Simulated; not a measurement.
## Relaxing TaBe2

Theory: DFT PBE, scalar-relativistic, plane waves, PAW. Cutoff 420 eV, Γ-centred k mesh, Gaussian smearing, no spin polarisation in the final step.

TaBe2 was placed on the sites of a reported Cr2B cell (I4/mcm, No. 140), with Ta in place of B, Be in place of Cr, at a guessed volume.

```xyz
6
Lattice="-2.7543 2.7543 2.2927 2.7543 -2.7543 2.2927 2.7543 2.7543 -2.2927" Properties=species:S:1:pos:R:3 pbc="T T T"
Ta    0.0000    0.0000    1.1464
Ta    0.0000    0.0000    3.4391
Be    0.9199    3.6743    0.0000
Be    1.8344    0.9199    0.0000
Be    1.8344   -0.9199    2.2927
Be    0.9199    1.8344    2.2927
```

Cell and atoms relax at zero pressure; the relaxation can't lower the symmetry of the start. After a coarse first stage the cell is made exact in the group found at 0.06 Å.

Formation energies are uncorrected and refer to the elements' standard structures at the same level.

Problem. What does it relax into?

Solution. It keeps I4/mcm (No. 140), but not the shape of the type it started on. Conventional cell: a = 4.158 Å, c = 8.293 Å. Around Ta lie 8 Be at 2.58 Å and 4 Ta at 2.94 Å; around Be lie 1 Be at 2.05 Å, 4 Be at 2.17 Å and 4 Ta at 2.58 Å.

Space group I4/mcm (No. 140). a = 4.158 Å, b = 4.158 Å, c = 8.293 Å, α = 90.00°, β = 90.00°, γ = 90.00°
```tsv
atom	site	symmetry	x	y	z
Ta	4a	422	0.0000	0.0000	0.2500
Be	8h	m.2m	0.1740	0.6740	0.0000
```

Problem. What are its volume, energy, density and gap?

Solution. The volume per atom is 11.95 Å³. The density is 9.22 g/cm³ and the energy over the elements is 0.29 eV/atom. The gap on the 12×12×12 mesh is 0 eV (a metal).

The final run used a 12×12×12 mesh on its 6-atom cell and 0.10 eV smearing. The k mesh leaves about 4 meV/atom of noise in metals. Spin–orbit coupling is left out. Symmetry constrained the relaxation, so the result can be a saddle point.

Cost: 3 runs of about 2.2 core-minutes in all, on Intel Xeon Platinum 8488C (Sapphire Rapids) (shared hosts).